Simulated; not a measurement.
A relaxed cell of VTe8Mo3 is given with its symmetry left out. The cell was found from a structure generator's guess, not taken from experiment.

Method: DFT PBE, scalar-relativistic, plane waves, PAW. Cutoff 420 eV, Γ-centred mesh, Gaussian smearing, collinear spin.

```
CELL_PARAMETERS angstrom
3.56772 0.00000 0.00000
-1.78386 3.08973 0.00000
0.00000 0.00000 30.37576
ATOMIC_POSITIONS crystal
V 0.33333 0.66667 0.50000
Te 0.33333 0.66667 0.19203
Te 0.33333 0.66667 0.68919
Te 0.66667 0.33333 0.94061
Te 0.66667 0.33333 0.44200
Te 0.33333 0.66667 0.31081
Te 0.33333 0.66667 0.80797
Te 0.66667 0.33333 0.05939
Te 0.66667 0.33333 0.55800
Mo 0.33333 0.66667 0.00000
Mo 0.66667 0.33333 0.25142
Mo 0.66667 0.33333 0.74858
```

Formation energies are uncorrected and refer to the elements' standard structures at the same level.

Task: What space group does it have?

Result: P-6m2 (No. 187), with V and Mo ordered on 2H molybdenite sites. Conventional cell: a = 3.568 Å, c = 30.376 Å. Around V lie 6 Te at 2.71 Å; Te on its first site has 3 Mo at 2.74 Å; around Te on its second site lie 3 Mo at 2.74 Å; Mo on a site of symmetry -6m2 is surrounded by 6 Te at 2.74 Å; 3 more sites not described.

Task: What is its formation energy per atom?

Result: −0.277 eV/atom. Whether it is stable depends on the other phases of the system, which aren't compared here.

Task: Is it a metal?

Result: No, the gap on the 12×12×2 mesh is 0.11 eV.

Task: Which magnetic moments does it keep?

Result: 0.08 μB per atom net, the space between the atoms included; by site: V 1.0 μB.

The last run used collinear spin, a 12×12×2 mesh (in the run's order of axes) for its 12-atom cell and Gaussian smearing of 0.10 eV. No dispersion correction is applied, so the spacing and binding between layers, chains or molecules are poorly described. Spin–orbit coupling, which can matter for Te, is left out. Kohn–Sham gaps at this level usually fall short of measured ones. The missing spin–orbit coupling can work the other way here. The reference form of Te is held partly by dispersion forces, which this level lacks. Another magnetic order may lie lower. Small gaps are read on the mesh alone, and bands can cross between its points. A structure relaxed within its symmetry needn't be a true minimum.

Wall times with 12 atoms in the input, where recorded: PBE single point, 84 s; PBE cell relaxation (3 runs), 7 to 31 min each. They ran on 4 threads of AMD EPYC (Zen 3). Launch command: `dft run input.yaml --threads 4 --pin off --max-ram 8192MiB --backend cpu --events-out ev --progress --plain --runs-dir out`. This isn't a like-for-like benchmark. The hosts were shared, so the times are rough. The program was a development build.
